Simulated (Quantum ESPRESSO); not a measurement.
# SiC (Moissanite 3C): zone-centre phonons, part 4 of 5

Aim: the zone-centre modes of SiC (Moissanite 3C).

Quantum ESPRESSO 7.5; DFT PBE, scalar-relativistic, plane waves, GBRV ultrasoft pseudopotentials.

So far. Step 6 (Zone-centre analysis): The rule moves no optical mode by more than 0.1 cm⁻¹. Step 8 (Modes along a direction of q (1 0 0)): The field moves one mode, from 776 to 946 cm⁻¹; the others stay.

## Step 10: Linear response at Γ, volume × 0.94

It starts from a fresh copy of the ground state of step 9.

The input, ph.in:

```
phonons
&INPUTPH
  prefix = 'x'
  outdir = './tmp'
  fildyn = 's.dyn'
  tr2_ph = 1.0d-18
  epsil  = .true.
/
0.000000000000 0.000000000000 0.000000000000
```

Run with:

```sh
$ OMP_NUM_THREADS=1 mpirun -n 4 ph.x -nk 4 -in ph.in > ph.out
```

The log of the run:

```text
[banners, grids, parts of the stress and lines that vanish by symmetry left out]
[banner, memory and clock lines left out]
Program PHONON v.7.5

     ./tmp/x.save/

     IMPORTANT: XC functional enforced from input :
     Exchange-correlation= PBE
                           (   1   4   3   4   0   0   0)
     Any further DFT definition will be discarded
     Please, verify this is what you really want

     G-vector sticks info

     Reading collected, re-writing distributed wavefunctions in ./tmp/

     Number and degeneracy of irreps per q-point
       N         xq(1)         xq(2)         xq(3)   N irreps
       1   0.000000000   0.000000000   0.000000000       2
        3   3

     Calculation of q =    0.0000000   0.0000000   0.0000000

     phonons

     bravais-lattice index     =            2
     lattice parameter (alat)  =       8.1049  a.u.
     unit-cell volume          =     133.1015 (a.u.)^3
     number of atoms/cell      =            2
     number of atomic types    =            2
     kinetic-energy cut-off    =      55.0000  Ry
     charge density cut-off    =     440.0000  Ry
     convergence threshold     =      1.0E-18
     beta                      =       0.7000
     number of iterations used =            4
     Exchange-correlation= PBE
                           (   1   4   3   4   0   0   0)

     celldm(1)=    8.10490  celldm(2)=    0.00000  celldm(3)=    0.00000
     celldm(4)=    0.00000  celldm(5)=    0.00000  celldm(6)=    0.00000

     crystal axes: (cart. coord. in units of alat)
               a(1) = ( -0.5000  0.0000  0.5000 )
               a(2) = (  0.0000  0.5000  0.5000 )
               a(3) = ( -0.5000  0.5000  0.0000 )

     reciprocal axes: (cart. coord. in units 2 pi/alat)
               b(1) = ( -1.0000 -1.0000  1.0000 )
               b(2) = (  1.0000  1.0000  1.0000 )
               b(3) = ( -1.0000  1.0000 -1.0000 )

     Atoms inside the unit cell:

     Cartesian axes

     site n.  atom      mass           positions (alat units)
        1  Si     28.0850   tau(    1) = (    0.00000    0.00000    0.00000  )
        2  C      12.0110   tau(    2) = (   -0.25000    0.25000    0.25000  )

     Computing dynamical matrix for
                    q = (   0.0000000   0.0000000   0.0000000 )

     25 Sym.Ops. (with q -> -q+G )

     G cutoff =  732.1299  (  20827 G-vectors)     FFT grid: ( 40, 40, 40)
     G cutoff =  366.0650  (   7391 G-vectors)  smooth grid: ( 27, 27, 27)
     number of k points=    72
                       cart. coord. in units 2pi/alat
        k(    1) = (   0.0000000   0.0000000   0.0000000), wk =   0.0011574
        k(    2) = (  -0.0833333   0.0833333  -0.0833333), wk =   0.0092593
        k(    3) = (  -0.1666667   0.1666667  -0.1666667), wk =   0.0092593
        [... further k-points left out ...]

     PseudoPot. # 1 for Si read from file:
     ./pseudo/Si.upf
     Pseudo is Ultrasoft + core correction, Zval =  4.0
     Using radial grid of  899 points,  6 beta functions with:
                l(1) =   0
                l(2) =   0
                l(3) =   1
                l(4) =   1
                l(5) =   2
                l(6) =   2
     Q(r) pseudized with  8 coefficients,  rinner =    0.900   0.900   0.900
                                                       0.900   0.900

     PseudoPot. # 2 for C  read from file:
     ./pseudo/C.upf
     Pseudo is Ultrasoft + core correction, Zval =  4.0
     Using radial grid of  721 points,  4 beta functions with:
                l(1) =   0
                l(2) =   0
                l(3) =   1
                l(4) =   1
     Q(r) pseudized with  8 coefficients,  rinner =    1.100   1.100   1.100

     Mode symmetry, T_d (-43m)  point group:

     Electric field:
     Dielectric constant
     Born effective charges as d Force / d E

     Atomic displacements:
     There are    2 irreducible representations

     Representation     1      3 modes -  To be done

     Representation     2      3 modes -  To be done

     Alpha used in Ewald sum =   2.8000

     Electric Fields Calculation

      iter #   1   av.it.:   5.2
      thresh= 1.000E-02 alpha_mix =  0.700 |ddv_scf|^2 =  2.504E-08

      iter #   2   av.it.:  10.8
      thresh= 1.582E-05 alpha_mix =  0.700 |ddv_scf|^2 =  5.535E-10

      iter #   3   av.it.:  10.6
      thresh= 2.353E-06 alpha_mix =  0.700 |ddv_scf|^2 =  5.208E-11

      iter #   4   av.it.:  10.1
      thresh= 7.216E-07 alpha_mix =  0.700 |ddv_scf|^2 =  3.141E-13

      iter #   5   av.it.:  10.5
      thresh= 5.604E-08 alpha_mix =  0.700 |ddv_scf|^2 =  3.083E-15

      iter #   6   av.it.:  10.6
      thresh= 5.553E-09 alpha_mix =  0.700 |ddv_scf|^2 =  4.457E-17

      iter #   7   av.it.:  10.6
      thresh= 6.676E-10 alpha_mix =  0.700 |ddv_scf|^2 =  7.385E-19

     End of electric fields calculation

          Dielectric constant in cartesian axis

          (       6.833925479       0.000000000       0.000000000 )
          (       0.000000000       6.833925479      -0.000000000 )
          (       0.000000000      -0.000000000       6.833925479 )

          Effective charges (d Force / dE) in cartesian axis without acoustic sum rule applied (asr)

           atom    1  Si    Mean Z*:        2.75267
      Ex  (        2.75267        0.00000        0.00000 )
      Ey  (        0.00000        2.75267       -0.00000 )
      Ez  (        0.00000        0.00000        2.75267 )
           atom    2  C     Mean Z*:       -2.75422
      Ex  (       -2.75422        0.00000        0.00000 )
      Ey  (        0.00000       -2.75422       -0.00000 )
      Ez  (       -0.00000       -0.00000       -2.75422 )

          Effective charges Sum: Mean:       -0.00155
             -0.00155        0.00000       -0.00000
              0.00000       -0.00155       -0.00000
              0.00000       -0.00000       -0.00155

          Effective charges (d Force / dE) in cartesian axis with asr applied:
           atom    1  Si    Mean Z*:        2.75344
      E*x (        2.75344        0.00000       -0.00000 )
      E*y (       -0.00000        2.75344        0.00000 )
      E*z (        0.00000        0.00000        2.75344 )
           atom    2  C     Mean Z*:       -2.75344
      E*x (       -2.75344       -0.00000        0.00000 )
      E*y (        0.00000       -2.75344       -0.00000 )
      E*z (       -0.00000       -0.00000       -2.75344 )

     Representation #   1 modes #   1   2   3

     Self-consistent Calculation

      iter #   1   av.it.:   5.7
      thresh= 1.000E-02 alpha_mix =  0.700 |ddv_scf|^2 =  1.626E-07

      iter #   2   av.it.:  11.0
      thresh= 4.032E-05 alpha_mix =  0.700 |ddv_scf|^2 =  1.093E-09

      iter #   3   av.it.:  11.0
      thresh= 3.307E-06 alpha_mix =  0.700 |ddv_scf|^2 =  5.311E-12

      iter #   4   av.it.:  11.0
      thresh= 2.305E-07 alpha_mix =  0.700 |ddv_scf|^2 =  6.076E-14

      iter #   5   av.it.:  10.4
      thresh= 2.465E-08 alpha_mix =  0.700 |ddv_scf|^2 =  8.680E-16

      iter #   6   av.it.:  10.7
      thresh= 2.946E-09 alpha_mix =  0.700 |ddv_scf|^2 =  5.842E-18

      iter #   7   av.it.:  10.1
      thresh= 2.417E-10 alpha_mix =  0.700 |ddv_scf|^2 =  3.649E-19

     End of self-consistent calculation

     Convergence has been achieved

     Representation #   2 modes #   4   5   6

     Self-consistent Calculation

      iter #   1   av.it.:   5.1
      thresh= 1.000E-02 alpha_mix =  0.700 |ddv_scf|^2 =  1.170E-08

      iter #   2   av.it.:  11.0
      thresh= 1.081E-05 alpha_mix =  0.700 |ddv_scf|^2 =  9.438E-10

      iter #   3   av.it.:  10.5
      thresh= 3.072E-06 alpha_mix =  0.700 |ddv_scf|^2 =  7.387E-12

      iter #   4   av.it.:  10.8
      thresh= 2.718E-07 alpha_mix =  0.700 |ddv_scf|^2 =  1.181E-13

      iter #   5   av.it.:  10.8
      thresh= 3.437E-08 alpha_mix =  0.700 |ddv_scf|^2 =  3.693E-15

      iter #   6   av.it.:  10.9
      thresh= 6.077E-09 alpha_mix =  0.700 |ddv_scf|^2 =  1.546E-17

      iter #   7   av.it.:  10.6
      thresh= 3.933E-10 alpha_mix =  0.700 |ddv_scf|^2 =  6.098E-19

     End of self-consistent calculation

     Convergence has been achieved

     Number of q in the star =    1
     List of q in the star:
          1   0.000000000   0.000000000   0.000000000

          Dielectric constant in cartesian axis

          (       6.833925479       0.000000000       0.000000000 )
          (       0.000000000       6.833925479      -0.000000000 )
          (       0.000000000      -0.000000000       6.833925479 )

          Effective charges (d Force / dE) in cartesian axis without acoustic sum rule applied (asr)

           atom    1  Si    Mean Z*:        2.75267
      Ex  (        2.75267        0.00000        0.00000 )
      Ey  (        0.00000        2.75267       -0.00000 )
      Ez  (        0.00000        0.00000        2.75267 )
           atom    2  C     Mean Z*:       -2.75422
      Ex  (       -2.75422        0.00000        0.00000 )
      Ey  (        0.00000       -2.75422       -0.00000 )
      Ez  (       -0.00000       -0.00000       -2.75422 )

          Effective charges Sum: Mean:       -0.00155
             -0.00155        0.00000       -0.00000
              0.00000       -0.00155       -0.00000
              0.00000       -0.00000       -0.00155

          Effective charges (d Force / dE) in cartesian axis with asr applied:
           atom    1  Si    Mean Z*:        2.75344
      E*x (        2.75344        0.00000       -0.00000 )
      E*y (       -0.00000        2.75344        0.00000 )
      E*z (        0.00000        0.00000        2.75344 )
           atom    2  C     Mean Z*:       -2.75344
      E*x (       -2.75344       -0.00000        0.00000 )
      E*y (        0.00000       -2.75344       -0.00000 )
      E*z (       -0.00000       -0.00000       -2.75344 )

     Diagonalizing the dynamical matrix

     q = (    0.000000000   0.000000000   0.000000000 )

 **************************************************************************
     freq (    1) =       0.061385 [THz] =       2.047578 [cm-1]
     freq (    2) =       0.061385 [THz] =       2.047578 [cm-1]
     freq (    3) =       0.061385 [THz] =       2.047578 [cm-1]
     freq (    4) =      24.946413 [THz] =     832.122762 [cm-1]
     freq (    5) =      24.946413 [THz] =     832.122762 [cm-1]
     freq (    6) =      24.946413 [THz] =     832.122762 [cm-1]
 **************************************************************************

     Mode symmetry, T_d (-43m)  point group:

     freq (   1-   3) =          2.0  [cm-1]   --> T_2  G_15 P_4   I+R
     freq (   4-   6) =        832.1  [cm-1]   --> T_2  G_15 P_4   I+R
```

Elapsed: 42 s, on 4 MPI ranks of Arm Neoverse V1, shared host; 2.8 min of CPU time.

Numbers from this step:

- miss of the charge sum rule: 0.001550 e
- largest acoustic frequency at the zone centre before the sum rule: 2.05 cm⁻¹
- highest optical zone-centre mode (no LO-TO term): 832.1 cm⁻¹
- lowest optical zone-centre mode: 832.1 cm⁻¹
- mean high-frequency dielectric constant: 6.834
- largest Born charge in size (third of the trace): 2.754 e

Born charge (rows field, columns displacement), before the sum rule (e), principal values of the symmetric part by kind of site:

```
atom  atoms with these values    low  middle   high   mean
 Si1                        1   2.75    2.75   2.75   2.75
  C2                        1  -2.75   -2.75  -2.75  -2.75
```

In full for C2:

```
-2.75  0.00  0.00
 0.00 -2.75  0.00
 0.00  0.00 -2.75
```

High-frequency dielectric tensor:

```
6.83 0.00 0.00
0.00 6.83 0.00
0.00 0.00 6.83
```

The highest optical mode without the LO-TO term lies at 832.1 cm⁻¹.

## Step 11: Ground state, volume × 0.97

The input, scf.in:

```
&CONTROL
  calculation = 'scf'
  prefix      = 'x'
  outdir      = './tmp'
  pseudo_dir  = './pseudo'
  tprnfor     = .true.
  tstress     = .true.
/
&SYSTEM
  ibrav       = 2
  celldm(1)   = 8.19022002
  nat         = 2
  ntyp        = 2
  ecutwfc     = 55.0
  ecutrho     = 440.0
  occupations = 'fixed'
  nbnd        = 6
/
&ELECTRONS
  conv_thr         = 1.0d-12
  mixing_beta      = 0.7
  electron_maxstep = 100
/
ATOMIC_SPECIES
 Si     28.0850  Si.upf
 C      12.0110  C.upf
ATOMIC_POSITIONS crystal
 Si     0.000000000   0.000000000   0.000000000
 C      0.250000000   0.250000000   0.250000000
K_POINTS automatic
 12 12 12 0 0 0
```

Run with:

```sh
$ OMP_NUM_THREADS=1 mpirun -n 4 pw.x -nk 4 -in scf.in > scf.out
```

The log of the run:

```text
[banners, grids, parts of the stress and lines that vanish by symmetry left out]
[banner, memory and clock lines left out]
Program PWSCF v.7.5

[...]
kinetic-energy cutoff     =      55.0000  Ry
     charge density cutoff     =     440.0000  Ry
     scf convergence threshold =      1.0E-12
[...]
Exchange-correlation= SLA  PW   PBE  PBE
                           (   1   4   3   4   0   0   0)
[...]
24 Sym. Ops. (no inversion) found
[...]
number of k points=    72
[...]
End of self-consistent calculation
[...]
highest occupied, lowest unoccupied level (ev):     9.6653   11.0198
!    total energy              =     -21.11658612 Ry
[...]
convergence has been achieved in  13 iterations
[...]
atom    1 type  1   force =     0.00000000    0.00000000    0.00000000
     atom    2 type  2   force =     0.00000000    0.00000000    0.00000000
     Total force =     0.000000     Total SCF correction =     0.000000
[...]
total   stress  (Ry/bohr**3)                   (kbar)     P=       69.35
[...]
XML data file, charge density, pseudopotentials, collected wavefunctions
```

Wall time 4.7 s (4 MPI ranks).

Numbers from this step:

```
volume per atom   : 10.18 Å³
pressure          : 6.935 GPa
gap on the k-mesh : 1.354 eV
```

## Step 12: Zone-centre response, volume × 0.97

It starts from a fresh copy of the ground state of step 11.

ph.in is that of step 10.

Run with:

```sh
$ OMP_NUM_THREADS=1 mpirun -n 4 ph.x -nk 4 -in ph.in > ph.out
```

The log of the run:

```text
[banners, grids, parts of the stress and lines that vanish by symmetry left out]
[banner, memory and clock lines left out]
Program PHONON v.7.5

[...]
Exchange-correlation= PBE
                           (   1   4   3   4   0   0   0)
[...]
kinetic-energy cut-off    =      55.0000  Ry
     charge density cut-off    =     440.0000  Ry
     convergence threshold     =      1.0E-18
[...]
Exchange-correlation= PBE
                           (   1   4   3   4   0   0   0)
[...]
q = (   0.0000000   0.0000000   0.0000000 )
     25 Sym.Ops. (with q -> -q+G )
     G cutoff =  747.6255  (  21547 G-vectors)     FFT grid: ( 40, 40, 40)
     G cutoff =  373.8127  (   7631 G-vectors)  smooth grid: ( 27, 27, 27)
     number of k points=    72
[...]
Mode symmetry, T_d (-43m)  point group:
[...]
Dielectric constant
[...]
End of electric fields calculation
          Dielectric constant in cartesian axis
[...]
Ey  (        0.00000        2.73020        0.00000 )
      Ez  (       -0.00000        0.00000        2.73020 )
           atom    2  C     Mean Z*:       -2.73169
      Ex  (       -2.73169       -0.00000       -0.00000 )
      Ey  (       -0.00000       -2.73169        0.00000 )
      Ez  (       -0.00000        0.00000       -2.73169 )
          Effective charges Sum: Mean:       -0.00149
[...]
Effective charges (d Force / dE) in cartesian axis with asr applied:
           atom    1  Si    Mean Z*:        2.73094
[...]
atom    2  C     Mean Z*:       -2.73094
[...]
q = (    0.000000000   0.000000000   0.000000000 )
[...]
freq (    1) =       0.031570 [THz] =       1.053068 [cm-1]
     freq (    2) =       0.031570 [THz] =       1.053068 [cm-1]
     freq (    3) =       0.031570 [THz] =       1.053068 [cm-1]
     freq (    4) =      24.080158 [THz] =     803.227626 [cm-1]
     freq (    5) =      24.080158 [THz] =     803.227626 [cm-1]
     freq (    6) =      24.080158 [THz] =     803.227626 [cm-1]
[...]
Mode symmetry, T_d (-43m)  point group:
     freq (   1-   3) =          1.1  [cm-1]   --> T_2  G_15 P_4   I+R
     freq (   4-   6) =        803.2  [cm-1]   --> T_2  G_15 P_4   I+R
```

It took 41 s on 4 MPI ranks; 2.8 min of CPU time.

Read from the output:

```yaml
miss_of_the_charge_sum_rule: 0.001490 e
largest_acoustic_frequency_at_the_zone_centre_before_the_sum_rule: 1.05 cm⁻¹
highest_optical_zone_centre_mode_no_lo_to_term: 803.2 cm⁻¹
lowest_optical_zone_centre_mode: 803.2 cm⁻¹
mean_high_frequency_dielectric_constant: 6.908
largest_born_charge_in_size_third_of_the_trace: 2.732 e
```

Born charge (rows field, columns displacement), before the sum rule (e), principal values of the symmetric part by kind of site:

```
atom  atoms with these values    low  middle   high   mean
 Si1                        1   2.73    2.73   2.73   2.73
  C2                        1  -2.73   -2.73  -2.73  -2.73
```

In full for C2:

```
-2.73  0.00  0.00
 0.00 -2.73  0.00
 0.00  0.00 -2.73
```

The highest optical mode without the LO-TO term lies at 803.2 cm⁻¹, -28.9 from the run before.

## Step 13: Ground state, volume × 1.03

Edit scf.in of step 11 so:

```diff
@@ -10,3 +10,3 @@
   ibrav       = 2
-  celldm(1)   = 8.19022002
+  celldm(1)   = 8.3557236
   nat         = 2
```

Run with:

```sh
$ OMP_NUM_THREADS=1 mpirun -n 4 pw.x -nk 4 -in scf.in > scf.out
```

The log of the run:

```text
[banners, grids, parts of the stress and lines that vanish by symmetry left out]
[banner, memory and clock lines left out]
Program PWSCF v.7.5

[...]
kinetic-energy cutoff     =      55.0000  Ry
     charge density cutoff     =     440.0000  Ry
     scf convergence threshold =      1.0E-12
[...]
Exchange-correlation= SLA  PW   PBE  PBE
                           (   1   4   3   4   0   0   0)
[...]
24 Sym. Ops. (no inversion) found
[...]
number of k points=    72
[...]
End of self-consistent calculation
[...]
highest occupied, lowest unoccupied level (ev):     8.9204   10.3281
!    total energy              =     -21.11671489 Ry
[...]
convergence has been achieved in  14 iterations
[...]
atom    1 type  1   force =     0.00000000    0.00000000    0.00000000
     atom    2 type  2   force =    -0.00000000   -0.00000000    0.00000000
     Total force =     0.000000     Total SCF correction =     0.000000
[...]
total   stress  (Ry/bohr**3)                   (kbar)     P=      -58.72
[...]
XML data file, charge density, pseudopotentials, collected wavefunctions
```

It took 4.9 s on 4 MPI ranks.

Numbers from this step:

```
volume per atom   : 10.81 Å³
pressure          : -5.872 GPa
gap on the k-mesh : 1.408 eV
```

## Step 14: Zone-centre response, volume × 1.03

It starts from a fresh copy of the ground state of step 13.

ph.in is that of step 12.

Run with:

```sh
$ OMP_NUM_THREADS=1 mpirun -n 4 ph.x -nk 4 -in ph.in > ph.out
```

The log of the run:

```text
[banners, grids, parts of the stress and lines that vanish by symmetry left out]
[banner, memory and clock lines left out]
Program PHONON v.7.5

[...]
Exchange-correlation= PBE
                           (   1   4   3   4   0   0   0)
[...]
kinetic-energy cut-off    =      55.0000  Ry
     charge density cut-off    =     440.0000  Ry
     convergence threshold     =      1.0E-18
[...]
Exchange-correlation= PBE
                           (   1   4   3   4   0   0   0)
[...]
q = (   0.0000000   0.0000000   0.0000000 )
     25 Sym.Ops. (with q -> -q+G )
     G cutoff =  778.1460  (  22659 G-vectors)     FFT grid: ( 40, 40, 40)
     G cutoff =  389.0730  (   7991 G-vectors)  smooth grid: ( 27, 27, 27)
     number of k points=    72
[...]
Mode symmetry, T_d (-43m)  point group:
[...]
Dielectric constant
[...]
End of electric fields calculation
          Dielectric constant in cartesian axis
[...]
Ey  (        0.00000        2.68526        0.00000 )
      Ez  (        0.00000        0.00000        2.68526 )
           atom    2  C     Mean Z*:       -2.68666
      Ex  (       -2.68666       -0.00000       -0.00000 )
      Ey  (       -0.00000       -2.68666       -0.00000 )
      Ez  (       -0.00000       -0.00000       -2.68666 )
          Effective charges Sum: Mean:       -0.00139
[...]
Effective charges (d Force / dE) in cartesian axis with asr applied:
           atom    1  Si    Mean Z*:        2.68596
[...]
atom    2  C     Mean Z*:       -2.68596
[...]
q = (    0.000000000   0.000000000   0.000000000 )
[...]
freq (    1) =      -0.045232 [THz] =      -1.508788 [cm-1]
     freq (    2) =      -0.045232 [THz] =      -1.508788 [cm-1]
     freq (    3) =      -0.045232 [THz] =      -1.508788 [cm-1]
     freq (    4) =      22.504898 [THz] =     750.682609 [cm-1]
     freq (    5) =      22.504898 [THz] =     750.682609 [cm-1]
     freq (    6) =      22.504898 [THz] =     750.682609 [cm-1]
[...]
Mode symmetry, T_d (-43m)  point group:
     freq (   1-   3) =         -1.5  [cm-1]   --> T_2  G_15 P_4   I+R
     freq (   4-   6) =        750.7  [cm-1]   --> T_2  G_15 P_4   I+R
```

Run time: 43 s. Hardware: 4 MPI ranks.

Read from the output:

* miss of the charge sum rule: 0.001400 e
* largest acoustic frequency at the zone centre before the sum rule: -1.51 cm⁻¹
* highest optical zone-centre mode (no LO-TO term): 750.7 cm⁻¹
* lowest optical zone-centre mode: 750.7 cm⁻¹
* mean high-frequency dielectric constant: 7.076
* largest Born charge in size (third of the trace): 2.687 e

Born charge (rows field, columns displacement), before the sum rule (e), principal values of the symmetric part by kind of site:

```
atom  atoms with these values    low  middle   high   mean
 Si1                        1   2.69    2.69   2.69   2.69
  C2                        1  -2.69   -2.69  -2.69  -2.69
```

In full for C2:

```
-2.69  0.00  0.00
 0.00 -2.69  0.00
 0.00  0.00 -2.69
```

The highest optical mode without the LO-TO term lies at 750.7 cm⁻¹, -52.6 from the run before.

(Continued in part 5 of 5.)

[Host names and launcher messages were left out of these logs when they were recorded.]

[Logs are printed without paths, hosts, clocks, repeated set-up lines and the standing remarks that a program may print on its own settings, such as how far it seeks lower states.]

[Hosts, paths, dates, database ids (printed as entryN), source tags and the programs' standing remarks are cut or masked in the printed files.]
